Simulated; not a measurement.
InF (R3m)

Method: DFT PBE, scalar-relativistic, plane waves, PAW.

Cutoff 420 eV; k points 12×12×12 on the computed 2-atom cell (Γ-centred); Gaussian smearing, width 0.02 eV; no spin polarisation.

The structure is relaxed at this level of theory with its symmetry kept, and needn't be the ground state of this composition.

Space group R3m (No. 160), trigonal, a = 3.640 Å, c = 13.316 Å. Around In lie 3 F at 2.45 Å; F is surrounded by 3 In at 2.45 Å.

- Volume per atom: 25.46 Å³
- Formation energy from the elements' standard states (uncorrected): -1.550 eV/atom
- Kohn–Sham band gap: 1.57 eV, indirect from (0.188, 0.500, -0.188) to F
- Orbital (Löwdin) character of the top 1 eV of the valence band: In 5s 58 %, F 2p 27 %, In 5p 14 %
- Orbital (Löwdin) character of the lowest 1 eV of the conduction band: In 5p 77 %, F 2p 10 %, In 5s 7 %
- Electron masses at the edge by direction of the standard setting (m_e; one valley, along these axes only; no spin-orbit coupling): x: 0.20; y: 0.42; z: 5.0
- Hole masses at the edge by direction of the standard setting (m_e; one valley, along these axes only; no spin-orbit coupling): x: 0.68; y: 0.54; z: 4.5
- Bader charge by site (e): In (1 in the cell) 0.82, F (1 in the cell) -0.82

The cell holds layers, chains or molecules and no dispersion correction was added, so their binding is poorly described.

The cell was found from a structure generator's guess, not taken from experiment. Kohn–Sham gaps at this level usually fall short of measured ones. Löwdin shares on free-atom orbitals overweight diffuse shells in the empty bands.

Wall time of the runs with 2 atoms in the input, where recorded: PBE single point, 68 s; PBE cell relaxation, 2.2 min. They ran on one thread of Arm Neoverse V1. Launch command: `dft run input.yaml --threads 1 --pin off --max-ram 2048MiB --backend cpu --events-out ev --progress --plain --runs-dir out`. The times give a sense of scale, and aren't a controlled comparison. The hosts were shared with other jobs. The program was a development build.
